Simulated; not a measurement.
# BaS across functionals

```yaml
crystal:
  lattice:
    - [0.00000, 3.51614, 3.51614]
    - [3.51614, 0.00000, 3.51614]
    - [3.51614, 3.51614, 0.00000]
  atoms:
    - { symbol: Ba, position: [0.00000, 0.00000, 0.00000] }
    - { symbol: S, position: [0.25000, 0.25000, 0.25000] }
```

Atom numbers follow the list: Ba1, S2.

The cell was built from the zincblende type and relaxed in the same program, and has space group F-43m; it needn't be a known or the stable phase.

Spin–orbit coupling is left out, though it moves levels of the heavy atoms by tenths of an eV or more.

One fixed cell is solved with several functionals by LAPW (all electrons), scalar-relativistically. A positive pressure means that the functional wants a larger cell.

Settings: a Γ-centred 9×9×9 k mesh, Fermi–Dirac smearing of 0.08 eV, basis error target 0.25 meV/atom, no spin polarisation.

| setting | P (GPa) | gap over the k mesh and a high-symmetry path (eV) | lowest level at Γ above −25 eV, from the valence-band top or, without a gap, the Fermi level (eV) |
| --- | --- | --- | --- |
| PBE | 0.04 | ? | -11.20 |
| LDA | -2.00 | 2.42 | -11.17 |
| PBEsol | -1.13 | 2.62 | -11.17 |
| r²SCAN | 0.07 | 3.07 | ? |

(1) What belongs in the row "PBE", column "gap over the k mesh and a high-symmetry path (eV)"?

(2) What belongs in the row "r²SCAN", column "lowest level at Γ above −25 eV, from the valence-band top or, without a gap, the Fermi level (eV)"?

## Answers

(1) 2.75.

(2) -11.53.

Run times: 4 timed runs behind this (inputs of 2 atoms) took 7.8 to 17 s of wall time each, on one thread of AMD EPYC 9R45 (Zen 5), where recorded. Launch command: `dft run input.yaml --threads 1 --pin off --max-ram 2048MiB --backend cpu --events-out ev --progress --plain --runs-dir out`. Some hosts were shared with other jobs. The program was a development build.
